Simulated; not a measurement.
# ThMg2 (MgCu2 type): zero-pressure volume and bulk modulus with PBE + D3(BJ)-ATM

Aim: take the cell of ThMg2 (MgCu2 type) to zero pressure with PBE + D3(BJ)-ATM, then fit an equation of state.

Computed with an electronic-structure code (DFT PBE + D3(BJ)-ATM, scalar-relativistic, plane waves, PAW, unless a step's input says otherwise).

1 further run of the same task is left out (it didn't finish).

## 1. Starting point

It takes space group Fd-3m (No. 227, cubic). The conventional cell has a = 8.570 Å, b = 8.570 Å, c = 8.570 Å, α = 90.00°, β = 90.00°, γ = 90.00°. Around Th (site symmetry -43m) lie 12 Mg at 3.55 Å and 4 Th at 3.71 Å. Mg (site symmetry -3m) has 6 Mg at 3.03 Å as nearest neighbours.

Structure file:

```cif
data_structure
_symmetry_space_group_name_H-M 'Fd-3m:1'
_symmetry_Int_Tables_number 227
_cell_length_a 8.5700
_cell_length_b 8.5700
_cell_length_c 8.5700
_cell_angle_alpha 90.000
_cell_angle_beta 90.000
_cell_angle_gamma 90.000
_cell_volume 629.42
loop_
_atom_site_label
_atom_site_type_symbol
_atom_site_symmetry_multiplicity
_atom_site_Wyckoff_symbol
_atom_site_fract_x
_atom_site_fract_y
_atom_site_fract_z
_atom_site_occupancy
Th1 Th 8 a 0.25000 0.25000 0.25000 1
Mg1 Mg 16 d 0.12500 0.62500 0.12500 1
```

An earlier run on this cell at PBE gave -0.22 GPa at 26.226 Å³/atom (6×6×6 mesh), a metal on this mesh.

## 2. At the given cell

input.yaml

```yaml
crystal:
  lattice:
    - [0.0, 4.2849972928, 4.2849972928]
    - [4.2849972928, 0.0, 4.2849972928]
    - [4.2849972928, 4.2849972928, 0.0]
  atoms:
    - { symbol: Th, position: [0.75, 0.75, 0.75] }
    - { symbol: Th, position: [0.5, 0.5, 0.5] }
    - { symbol: Mg, position: [0.125, 0.125, 0.125] }
    - { symbol: Mg, position: [0.625, 0.125, 0.125] }
    - { symbol: Mg, position: [0.125, 0.625, 0.125] }
    - { symbol: Mg, position: [0.125, 0.125, 0.625] }
basis:
  ecutwfc: 420
  ecutrho_ratio: 4
kpoints:
  mp_grid: { grid: [6, 6, 6] }
hamiltonian:
  xc: pbe
  dispersion: d3bjatm
scf:
  occupations: { method: gaussian, width: 0.05 }
output:
  forces: true
  stress: true
  eigenvalues: true
```

Started as:

```
dft run input.yaml --threads 8 --pin off --max-ram 12288MiB --backend cpu --events-out ev --progress --plain --runs-dir out
```

The log of the run (excerpt; [...] marks lines left out):

```text
Warning: RAYON_NUM_THREADS=8 ignored (pool sized by the plan → 8); use --threads N
[...]
Pseudopotentials: kind: paw
Pseudopotential: Th, paw, valence charge 12, recommended cutoff 420 eV (normal), Th.paw
Pseudopotential: Mg, paw, valence charge 10, recommended cutoff 420 eV (normal), Mg.paw
Functional definition: PBE
[...]
Crystal: 6 atoms, lattice volume = 157.355 Å³
Basis set: ecut = 420 eV, 3119 PW (Γ), exchange–correlation on 90×90×90 points (8 copies of the dense FFT grid, shifted against one another)
Bands: 39, of which v1, the nominal top of the filled ones, is band 32 counted from 1 (31 counted from 0)
Symmetry: 48 space group operations
Space group: Fd-3m (ITA 227), of the structure as read, at distance tolerance 5.4e-5 Å
k-points: 16 of 216
[...]
SCF iter   1: F=—  HF=-34164.520341 eV  |F-HF|=—  |Δ(HF+E_count)|=         —  Δρ=1.42e-3  dr2=2.27e-3  ethr=1.77e-3  ⟨swp⟩=9.8  Hψ=3111  notcnv=0
[...]
SCF iter   6: F=-34164.521041 eV  HF=-34164.521041 eV  |F-HF|=7.64e-9  |Δ(HF+E_count)|=   1.74e-8  Δρ=2.04e-6  dr2=1.01e-8  ethr=1.19e-10  ⟨swp⟩=10.2  Hψ=2750  notcnv=0
[...]
SCF converged after 6 iterations
Free energy (F): -34164.521041 eV
[...]
E sigma→0 (E₀):  -34164.514887 eV
Entropy (-TS):   -0.012308 eV (-2.051 meV/atom)
Fermi energy:    9.563655 eV
[...]
--- Forces (eV/Å), atoms counted from 1 ---
  atom   1  Th     0.00000000    -0.00000000     0.00000000
  atom   2  Th     0.00000000     0.00000000     0.00000000
  atom   3  Mg     0.00000000     0.00000000     0.00000000
  atom   4  Mg    -0.00000000    -0.00000000    -0.00000000
  atom   5  Mg     0.00000000    -0.00000000    -0.00000000
  atom   6  Mg    -0.00000000    -0.00000000     0.00000000
[...]
--- Stress (GPa, compression-positive) ---
       -2.188958       0.000000      -0.000000
       -0.000000      -2.188958      -0.000000
        0.000000      -0.000000      -2.188958
  P = ⅓ Tr σ = -2.1890 GPa (-21.890 kbar)
--- Band table (eV; the first three rows and the last of 16) ---
[...]
```

Run time: 0.88 s. Hardware: 8 threads of Arm Neoverse V2, shared host; peak memory 0.65 GiB.

Read off: volume 26.226 Å³/atom, pressure -2.19 GPa, no gap.

## 3. Stepping to 25.843 Å³/atom

input.yaml, as its differences from that of step 2:

```diff
@@ -2,5 +2,5 @@
   lattice:
-    - [0.0, 4.2849972928, 4.2849972928]
-    - [4.2849972928, 0.0, 4.2849972928]
-    - [4.2849972928, 4.2849972928, 0.0]
+    - [0.0, 4.2640513407, 4.2640513407]
+    - [4.2640513407, 0.0, 4.2640513407]
+    - [4.2640513407, 4.2640513407, 0.0]
   atoms:
```

Started as:

```
dft run input.yaml --threads 8 --pin off --max-ram 12288MiB --backend cpu --events-out ev --progress --plain --runs-dir out
```

The log of the run (excerpt; [...] marks lines left out):

```text
Warning: RAYON_NUM_THREADS=8 ignored (pool sized by the plan → 8); use --threads N
[...]
[... 4 set-up lines as earlier in the session ...]
[...]
Crystal: 6 atoms, lattice volume = 155.059 Å³
Basis set: ecut = 420 eV, 3071 PW (Γ), exchange–correlation on 90×90×90 points (8 copies of the dense FFT grid, shifted against one another)
Bands: 39, of which v1, the nominal top of the filled ones, is band 32 counted from 1 (31 counted from 0)
[... 2 set-up lines as earlier in the session ...]
k-points: 16 of 216
[...]
SCF iter   1: F=—  HF=-34164.546207 eV  |F-HF|=—  |Δ(HF+E_count)|=         —  Δρ=1.53e-3  dr2=2.69e-3  ethr=1.77e-3  ⟨swp⟩=9.8  Hψ=3058  notcnv=0
[...]
SCF iter   6: F=-34164.547526 eV  HF=-34164.547526 eV  |F-HF|=7.79e-9  |Δ(HF+E_count)|=   3.73e-9  Δρ=2.68e-6  dr2=1.70e-8  ethr=1.56e-10  ⟨swp⟩=12.6  Hψ=2849  notcnv=0
[...]
SCF converged after 6 iterations
Free energy (F): -34164.547526 eV
[...]
E sigma→0 (E₀):  -34164.541362 eV
Entropy (-TS):   -0.012327 eV (-2.055 meV/atom)
Fermi energy:    9.736951 eV
[...]
--- Forces (eV/Å), atoms counted from 1 ---
  atom   1  Th    -0.00000000    -0.00000000     0.00000000
  atom   2  Th    -0.00000000     0.00000000    -0.00000000
  atom   3  Mg     0.00000000     0.00000000     0.00000000
  atom   4  Mg     0.00000000     0.00000000    -0.00000000
  atom   5  Mg     0.00000000    -0.00000000    -0.00000000
  atom   6  Mg     0.00000000    -0.00000000    -0.00000000
[...]
--- Stress (GPa, compression-positive) ---
       -1.498243       0.000000      -0.000000
        0.000000      -1.498243      -0.000000
       -0.000000       0.000000      -1.498243
  P = ⅓ Tr σ = -1.4982 GPa (-14.982 kbar)
--- Band table (eV; the first three rows and the last of 16) ---
[...]
```

It took 0.82 s on 8 threads of Arm Neoverse V2, shared host; peak memory 0.65 GiB.

In short: volume 25.843 Å³/atom, pressure -1.50 GPa, metallic.

## 4. Stepping to 25.107 Å³/atom

input.yaml, as its differences from that of step 3:

```diff
@@ -2,5 +2,5 @@
   lattice:
-    - [0.0, 4.2640513407, 4.2640513407]
-    - [4.2640513407, 0.0, 4.2640513407]
-    - [4.2640513407, 4.2640513407, 0.0]
+    - [0.0, 4.2231813291, 4.2231813291]
+    - [4.2231813291, 0.0, 4.2231813291]
+    - [4.2231813291, 4.2231813291, 0.0]
   atoms:
```

Started as:

```
dft run input.yaml --threads 8 --pin off --max-ram 12288MiB --backend cpu --events-out ev --progress --plain --runs-dir out
```

The log of the run (excerpt; [...] marks lines left out):

```text
Warning: RAYON_NUM_THREADS=8 ignored (pool sized by the plan → 8); use --threads N
[...]
[... 4 set-up lines as earlier in the session ...]
[...]
Crystal: 6 atoms, lattice volume = 150.643 Å³
Basis set: ecut = 420 eV, 2891 PW (Γ), exchange–correlation on 80×80×80 points (8 copies of the dense FFT grid, shifted against one another)
Bands: 39, of which v1, the nominal top of the filled ones, is band 32 counted from 1 (31 counted from 0)
[... 1 set-up line as earlier in the session ...]
Space group: Fd-3m (ITA 227), of the structure as read, at distance tolerance 5.3e-5 Å
k-points: 16 of 216
[...]
SCF iter   1: F=—  HF=-34164.566916 eV  |F-HF|=—  |Δ(HF+E_count)|=         —  Δρ=1.71e-3  dr2=3.56e-3  ethr=1.77e-3  ⟨swp⟩=9.5  Hψ=3119  notcnv=0
[...]
SCF iter   6: F=-34164.568965 eV  HF=-34164.568965 eV  |F-HF|=1.03e-8  |Δ(HF+E_count)|=   5.27e-8  Δρ=5.48e-6  dr2=3.27e-8  ethr=1.56e-10  ⟨swp⟩=12.8  Hψ=3098  notcnv=0
[...]
SCF converged after 6 iterations
Free energy (F): -34164.568965 eV
[...]
E sigma→0 (E₀):  -34164.562699 eV
Entropy (-TS):   -0.012533 eV (-2.089 meV/atom)
Fermi energy:    10.084798 eV
[...]
--- Forces (eV/Å), atoms counted from 1 ---
  atom   1  Th     0.00000000     0.00000000     0.00000000
  atom   2  Th     0.00000000     0.00000000     0.00000000
  atom   3  Mg     0.00000000    -0.00000000     0.00000000
  atom   4  Mg     0.00000000    -0.00000000    -0.00000000
  atom   5  Mg     0.00000000    -0.00000000    -0.00000000
  atom   6  Mg     0.00000000    -0.00000000    -0.00000000
[...]
--- Stress (GPa, compression-positive) ---
       -0.023923       0.000000      -0.000000
       -0.000000      -0.023923       0.000000
       -0.000000      -0.000000      -0.023923
  P = ⅓ Tr σ = -0.0239 GPa (-0.239 kbar)
--- Band table (eV; the first three rows and the last of 16) ---
[...]
```

It took 0.84 s on 8 threads of Arm Neoverse V2, shared host; peak memory 0.61 GiB.

In short: volume 25.107 Å³/atom, pressure -0.02 GPa, no gap.

## 5. Volume × 1.02 of the new zero

input.yaml, as its differences from that of step 4:

```diff
@@ -2,5 +2,5 @@
   lattice:
-    - [0.0, 4.2231813291, 4.2231813291]
-    - [4.2231813291, 0.0, 4.2231813291]
-    - [4.2231813291, 4.2231813291, 0.0]
+    - [0.0, 4.2511502325, 4.2511502325]
+    - [4.2511502325, 0.0, 4.2511502325]
+    - [4.2511502325, 4.2511502325, 0.0]
   atoms:
```

Started as:

```
dft run input.yaml --threads 8 --pin off --max-ram 12288MiB --backend cpu --events-out ev --progress --plain --runs-dir out
```

The log of the run (excerpt; [...] marks lines left out):

```text
Warning: RAYON_NUM_THREADS=8 ignored (pool sized by the plan → 8); use --threads N
[...]
[... 4 set-up lines as earlier in the session ...]
[...]
Crystal: 6 atoms, lattice volume = 153.656 Å³
Basis set: ecut = 420 eV, 2975 PW (Γ), exchange–correlation on 90×90×90 points (8 copies of the dense FFT grid, shifted against one another)
Bands: 39, of which v1, the nominal top of the filled ones, is band 32 counted from 1 (31 counted from 0)
[... 2 set-up lines as earlier in the session ...]
k-points: 16 of 216
[...]
SCF iter   1: F=—  HF=-34164.557586 eV  |F-HF|=—  |Δ(HF+E_count)|=         —  Δρ=1.61e-3  dr2=3.06e-3  ethr=1.77e-3  ⟨swp⟩=9.8  Hψ=3005  notcnv=0
[...]
SCF iter   6: F=-34164.558704 eV  HF=-34164.558704 eV  |F-HF|=1.64e-8  |Δ(HF+E_count)|=   3.72e-9  Δρ=3.20e-6  dr2=2.76e-8  ethr=1.56e-10  ⟨swp⟩=12.2  Hψ=2867  notcnv=0
[...]
SCF converged after 6 iterations
Free energy (F): -34164.558704 eV
[...]
E sigma→0 (E₀):  -34164.552522 eV
Entropy (-TS):   -0.012365 eV (-2.061 meV/atom)
Fermi energy:    9.845362 eV
[...]
--- Forces (eV/Å), atoms counted from 1 ---
  atom   1  Th    -0.00000000     0.00000000     0.00000000
  atom   2  Th    -0.00000000    -0.00000000    -0.00000000
  atom   3  Mg    -0.00000000    -0.00000000    -0.00000000
  atom   4  Mg     0.00000000    -0.00000000     0.00000000
  atom   5  Mg    -0.00000000    -0.00000000    -0.00000000
  atom   6  Mg    -0.00000000     0.00000000    -0.00000000
[...]
--- Stress (GPa, compression-positive) ---
       -1.051334       0.000000      -0.000000
        0.000000      -1.051334       0.000000
       -0.000000       0.000000      -1.051334
  P = ⅓ Tr σ = -1.0513 GPa (-10.513 kbar)
--- Band table (eV; the first three rows and the last of 16) ---
[...]
```

Run time: 0.81 s. Hardware: 8 threads of Arm Neoverse V2, shared host; peak memory 0.64 GiB.

This gives: volume 25.609 Å³/atom, pressure -1.05 GPa, metallic.

## 6. Volume × 1.04 of the new zero

input.yaml, as its differences from that of step 5:

```diff
@@ -2,5 +2,5 @@
   lattice:
-    - [0.0, 4.2511502325, 4.2511502325]
-    - [4.2511502325, 0.0, 4.2511502325]
-    - [4.2511502325, 4.2511502325, 0.0]
+    - [0.0, 4.2787558776, 4.2787558776]
+    - [4.2787558776, 0.0, 4.2787558776]
+    - [4.2787558776, 4.2787558776, 0.0]
   atoms:
```

Started as:

```
dft run input.yaml --threads 8 --pin off --max-ram 12288MiB --backend cpu --events-out ev --progress --plain --runs-dir out
```

The log of the run (excerpt; [...] marks lines left out):

```text
Warning: RAYON_NUM_THREADS=8 ignored (pool sized by the plan → 8); use --threads N
[...]
[... 4 set-up lines as earlier in the session ...]
[...]
Crystal: 6 atoms, lattice volume = 156.669 Å³
Basis set: ecut = 420 eV, 3119 PW (Γ), exchange–correlation on 90×90×90 points (8 copies of the dense FFT grid, shifted against one another)
Bands: 39, of which v1, the nominal top of the filled ones, is band 32 counted from 1 (31 counted from 0)
[... 2 set-up lines as earlier in the session ...]
k-points: 16 of 216
[...]
SCF iter   1: F=—  HF=-34164.529288 eV  |F-HF|=—  |Δ(HF+E_count)|=         —  Δρ=1.45e-3  dr2=2.41e-3  ethr=1.77e-3  ⟨swp⟩=9.9  Hψ=3098  notcnv=0
[...]
SCF iter   6: F=-34164.529989 eV  HF=-34164.529989 eV  |F-HF|=7.73e-9  |Δ(HF+E_count)|=   1.59e-8  Δρ=2.13e-6  dr2=9.57e-9  ethr=1.37e-10  ⟨swp⟩=10.5  Hψ=2731  notcnv=0
[...]
SCF converged after 6 iterations
Free energy (F): -34164.529989 eV
[...]
E sigma→0 (E₀):  -34164.523835 eV
Entropy (-TS):   -0.012309 eV (-2.051 meV/atom)
Fermi energy:    9.614945 eV
[...]
--- Forces (eV/Å), atoms counted from 1 ---
  atom   1  Th     0.00000000    -0.00000000     0.00000000
  atom   2  Th     0.00000000    -0.00000000    -0.00000000
  atom   3  Mg     0.00000000    -0.00000000     0.00000000
  atom   4  Mg     0.00000000     0.00000000     0.00000000
  atom   5  Mg    -0.00000000    -0.00000000    -0.00000000
  atom   6  Mg    -0.00000000    -0.00000000    -0.00000000
[...]
--- Stress (GPa, compression-positive) ---
       -1.987504      -0.000000      -0.000000
        0.000000      -1.987504       0.000000
       -0.000000      -0.000000      -1.987504
  P = ⅓ Tr σ = -1.9875 GPa (-19.875 kbar)
--- Band table (eV; the first three rows and the last of 16) ---
[...]
```

It took 0.85 s on 8 threads of Arm Neoverse V2, shared host; peak memory 0.65 GiB.

Result: volume 26.111 Å³/atom, pressure -1.99 GPa, metallic.

## 7. Volume × 1.06 of the new zero

input.yaml, as its differences from that of step 6:

```diff
@@ -2,5 +2,5 @@
   lattice:
-    - [0.0, 4.2787558776, 4.2787558776]
-    - [4.2787558776, 0.0, 4.2787558776]
-    - [4.2787558776, 4.2787558776, 0.0]
+    - [0.0, 4.3060098346, 4.3060098346]
+    - [4.3060098346, 0.0, 4.3060098346]
+    - [4.3060098346, 4.3060098346, 0.0]
   atoms:
```

Started as:

```
dft run input.yaml --threads 8 --pin off --max-ram 12288MiB --backend cpu --events-out ev --progress --plain --runs-dir out
```

The log of the run (excerpt; [...] marks lines left out):

```text
Warning: RAYON_NUM_THREADS=8 ignored (pool sized by the plan → 8); use --threads N
[...]
[... 4 set-up lines as earlier in the session ...]
[...]
Crystal: 6 atoms, lattice volume = 159.682 Å³
Basis set: ecut = 420 eV, 3119 PW (Γ), exchange–correlation on 90×90×90 points (8 copies of the dense FFT grid, shifted against one another)
Bands: 39, of which v1, the nominal top of the filled ones, is band 32 counted from 1 (31 counted from 0)
[... 2 set-up lines as earlier in the session ...]
k-points: 16 of 216
[...]
SCF iter   1: F=—  HF=-34164.483819 eV  |F-HF|=—  |Δ(HF+E_count)|=         —  Δρ=1.34e-3  dr2=2.09e-3  ethr=1.77e-3  ⟨swp⟩=9.8  Hψ=3100  notcnv=0
[...]
SCF iter   6: F=-34164.484467 eV  HF=-34164.484467 eV  |F-HF|=3.30e-9  |Δ(HF+E_count)|=   1.32e-8  Δρ=1.67e-6  dr2=4.89e-9  ethr=1.50e-10  ⟨swp⟩=10.5  Hψ=2948  notcnv=0
[...]
SCF converged after 6 iterations
Free energy (F): -34164.484467 eV
[...]
E sigma→0 (E₀):  -34164.478297 eV
Entropy (-TS):   -0.012339 eV (-2.056 meV/atom)
Fermi energy:    9.393128 eV
[...]
--- Forces (eV/Å), atoms counted from 1 ---
  atom   1  Th    -0.00000000    -0.00000000     0.00000000
  atom   2  Th    -0.00000000    -0.00000000     0.00000000
  atom   3  Mg     0.00000000    -0.00000000     0.00000000
  atom   4  Mg     0.00000000    -0.00000000    -0.00000000
  atom   5  Mg     0.00000000     0.00000000    -0.00000000
  atom   6  Mg     0.00000000    -0.00000000     0.00000000
[...]
--- Stress (GPa, compression-positive) ---
       -2.840153       0.000000      -0.000000
       -0.000000      -2.840153      -0.000000
       -0.000000      -0.000000      -2.840153
  P = ⅓ Tr σ = -2.8402 GPa (-28.402 kbar)
--- Band table (eV; the first three rows and the last of 16) ---
[...]
```

It took 0.86 s on 8 threads of Arm Neoverse V2, shared host; peak memory 0.66 GiB.

Result: volume 26.614 Å³/atom, pressure -2.84 GPa, a metal on this mesh.

## 8. Volume × 1.08 of the new zero

input.yaml, as its differences from that of step 7:

```diff
@@ -2,5 +2,5 @@
   lattice:
-    - [0.0, 4.3060098346, 4.3060098346]
-    - [4.3060098346, 0.0, 4.3060098346]
-    - [4.3060098346, 4.3060098346, 0.0]
+    - [0.0, 4.3329230947, 4.3329230947]
+    - [4.3329230947, 0.0, 4.3329230947]
+    - [4.3329230947, 4.3329230947, 0.0]
   atoms:
```

Started as:

```
dft run input.yaml --threads 8 --pin off --max-ram 12288MiB --backend cpu --events-out ev --progress --plain --runs-dir out
```

The log of the run (excerpt; [...] marks lines left out):

```text
Warning: RAYON_NUM_THREADS=8 ignored (pool sized by the plan → 8); use --threads N
[...]
[... 4 set-up lines as earlier in the session ...]
[...]
Crystal: 6 atoms, lattice volume = 162.695 Å³
Basis set: ecut = 420 eV, 3143 PW (Γ), exchange–correlation on 90×90×90 points (8 copies of the dense FFT grid, shifted against one another)
Bands: 39, of which v1, the nominal top of the filled ones, is band 32 counted from 1 (31 counted from 0)
[... 1 set-up line as earlier in the session ...]
Space group: Fd-3m (ITA 227), of the structure as read, at distance tolerance 5.5e-5 Å
k-points: 16 of 216
[...]
SCF iter   1: F=—  HF=-34164.422947 eV  |F-HF|=—  |Δ(HF+E_count)|=         —  Δρ=1.28e-3  dr2=2.26e-3  ethr=1.77e-3  ⟨swp⟩=9.9  Hψ=3120  notcnv=0
[...]
SCF iter   6: F=-34164.423650 eV  HF=-34164.423650 eV  |F-HF|=2.08e-9  |Δ(HF+E_count)|=   3.73e-9  Δρ=1.35e-6  dr2=2.82e-9  ethr=9.48e-11  ⟨swp⟩=10.1  Hψ=2971  notcnv=0
[...]
SCF converged after 6 iterations
Free energy (F): -34164.423650 eV
[...]
E sigma→0 (E₀):  -34164.417427 eV
Entropy (-TS):   -0.012445 eV (-2.074 meV/atom)
Fermi energy:    9.179503 eV
[...]
--- Forces (eV/Å), atoms counted from 1 ---
  atom   1  Th    -0.00000000     0.00000000    -0.00000000
  atom   2  Th    -0.00000000    -0.00000000     0.00000000
  atom   3  Mg     0.00000000    -0.00000000    -0.00000000
  atom   4  Mg     0.00000000     0.00000000     0.00000000
  atom   5  Mg    -0.00000000     0.00000000    -0.00000000
  atom   6  Mg    -0.00000000    -0.00000000     0.00000000
[...]
--- Stress (GPa, compression-positive) ---
       -3.616066      -0.000000       0.000000
        0.000000      -3.616066      -0.000000
       -0.000000      -0.000000      -3.616066
  P = ⅓ Tr σ = -3.6161 GPa (-36.161 kbar)
--- Band table (eV; the first three rows and the last of 16) ---
[...]
```

Wall time 0.88 s (8 threads of Arm Neoverse V2, shared host); peak memory 0.66 GiB.

Result: volume 27.116 Å³/atom, pressure -3.62 GPa, no gap.

## 9. Energy and pressure against volume

Energies have the smearing extrapolated to zero and count from the lowest point.

| volume (Å³/atom) | energy (meV/atom) | pressure (GPa) |
| --- | --- | --- |
| 25.107 | 0.00 | -0.02 |
| 25.609 | 1.70 | -1.05 |
| 26.111 | 6.48 | -1.99 |
| 26.614 | 14.07 | -2.84 |
| 27.116 | 24.21 | -3.62 |

volume (Å³/atom), energy (meV/atom) and a bar:
```
    25.11        0.0 
    25.61        1.7 ##
    26.11        6.5 ########
    26.61       14.1 #################
    27.12       24.2 ##############################
```

## 10. Outcome

```
                    quantity                        value
volume nearest zero pressure  25.107 Å³/atom at -0.02 GPa
       gap on the mesh there                 none (metal)
                         fit            no modulus quoted
                 time in all                        5.9 s
```

**Reading.** The points of this series lie on one side of the minimum, so the fit isn't pinned and no modulus is quoted. Spin–orbit coupling is left out, though the cell holds Th; in elements this heavy it can shift levels and gaps by tenths of an eV.
